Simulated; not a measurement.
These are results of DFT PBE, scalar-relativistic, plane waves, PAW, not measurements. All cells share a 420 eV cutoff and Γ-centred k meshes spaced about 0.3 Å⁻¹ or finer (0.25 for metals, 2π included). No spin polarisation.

This relaxed Hf6F cell comes from a structure search over trial cells.

```cif
data_structure
_symmetry_space_group_name_H-M 'P-31m'
_symmetry_Int_Tables_number 162
_cell_length_a 5.6205
_cell_length_b 5.6205
_cell_length_c 5.1802
_cell_angle_alpha 90.000
_cell_angle_beta 90.000
_cell_angle_gamma 120.000
_cell_volume 141.72
loop_
_atom_site_label
_atom_site_type_symbol
_atom_site_symmetry_multiplicity
_atom_site_Wyckoff_symbol
_atom_site_fract_x
_atom_site_fract_y
_atom_site_fract_z
_atom_site_occupancy
Hf1 Hf 6 k 0.34391 0.34391 0.73677 1
F1 F 1 a 0.00000 0.00000 0.00000 1
```

Problem. Is this structure dynamically stable?

Solution. As far as tested, yes. The phonons on a 2×2×1 q mesh of the computed 7-atom cell show no imaginary mode. (Phonon run: 6×6×6 k mesh, Gaussian smearing of 0.10 eV.) After random moves of the atoms it relaxes back. The optical modes at Γ run from 68 to 274 cm⁻¹. Around Hf lie 1 F at 2.37 Å and 12 Hf at 3.02–3.35 Å; F is surrounded by 6 Hf at 2.37 Å.

These runs have no spin–orbit coupling, which can matter for Hf. The cell is a metal run without spin; a magnetic state may lie lower. Phonons of metals hang on the k mesh and the smearing.

Wall times, where recorded: PBE cell relaxation (7 atoms), 2.4 min on one thread; PBE phonon run, 8.7 min on 3 threads. They ran on Intel Xeon 6975P-C (Granite Rapids). Launch command of the longer: `dft run input.yaml --threads 3 --pin off --max-ram 7680MiB --backend cpu --events-out ev --progress --plain --runs-dir out`. The times give a sense of scale, and aren't a controlled comparison. The hosts were shared with other jobs. The program was a development build.
